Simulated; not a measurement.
Computed with an electronic-structure code, DFT PBE, scalar-relativistic, plane waves, PAW. Settings: cutoff 420 eV, Γ-centred meshes spaced at most about 0.3 Å⁻¹, and about 0.25 Å⁻¹ or finer for metals (2π included), Gaussian smearing. Cells run with spin keep no moment; the others have no spin polarisation.

All energies are static (0 K, no zero-point motion).

Compare these two cells of Ti₂PdS₂, each relaxed at this level.

A.

```
CELL_PARAMETERS angstrom
6.84449 0.00000 0.00000
0.00000 6.84449 0.00000
0.00000 0.00000 3.11346
ATOMIC_POSITIONS crystal
Ti 0.35322 0.14678 0.50000
Ti 0.64679 0.85321 0.50000
Ti 0.14678 0.64679 0.50000
Ti 0.85321 0.35322 0.50000
Pd 0.00000 0.00000 0.00000
Pd 0.50000 0.50000 0.00000
S 0.35236 0.85236 0.00000
S 0.64764 0.14764 0.00000
S 0.14764 0.35236 0.00000
S 0.85236 0.64764 0.00000
```

B.

```
CELL_PARAMETERS angstrom
3.20377 0.00000 0.00000
0.00000 3.20377 0.00000
0.00000 0.00000 9.34860
ATOMIC_POSITIONS crystal
Ti 0.00000 0.00000 0.81712
Ti 0.00000 0.00000 0.18288
Pd 0.50000 0.50000 0.00000
S 0.50000 0.50000 0.71365
S 0.50000 0.50000 0.28635
```

Question: Which form is favoured at zero pressure, and by what margin per atom?

Answer: B is lower, by 15 meV/atom. A has space group P4/mbm (No. 127), 14.6 Å³/atom and no gap on its mesh; B has space group P4/mmm (No. 123), 19.2 Å³/atom and no gap. Counting S atoms around Pd and Ti (those within 1.25 times the shortest such distance or 1.15 times the sum of covalent radii), A has Ti 6, Pd 4 and B has Ti 4, Pd 2. In A, Ti is surrounded by 6 S at 2.53–2.55 Å, 1 Ti at 2.84 Å, 4 Pd at 3.05 Å and 2 Ti at 3.11 Å; around Pd lie 4 S at 2.61 Å, 8 Ti at 3.05 Å and 2 Pd at 3.11 Å; S is surrounded by 6 Ti at 2.53–2.55 Å, 2 Pd at 2.61 Å, 1 S at 2.86 Å and 2 S at 3.11 Å. In B, Ti has 4 S at 2.46 Å and 4 Pd at 2.84 Å; around Pd lie 2 S at 2.68 Å, 8 Ti at 2.84 Å and 4 Pd at 3.20 Å; S is surrounded by 4 Ti at 2.46 Å, 1 Pd at 2.68 Å and 4 S at 3.20 Å. Both come from invented guesses. The lowest form computed isn't among them: it has space group I4/mmm (No. 139), 15.5 Å³/atom and lies 31 meV/atom below the best shown.

The k mesh leaves some 4 meV/atom of noise in the energy of each metallic cell. Weakly bound directions are ill-defined at this level, which has no dispersion term (P4/mmm), and this can change margins and order among such cells. Cells relaxed within their symmetry can be saddle points. Some candidate types were left out of the draw beforehand, so a known form may be missing.
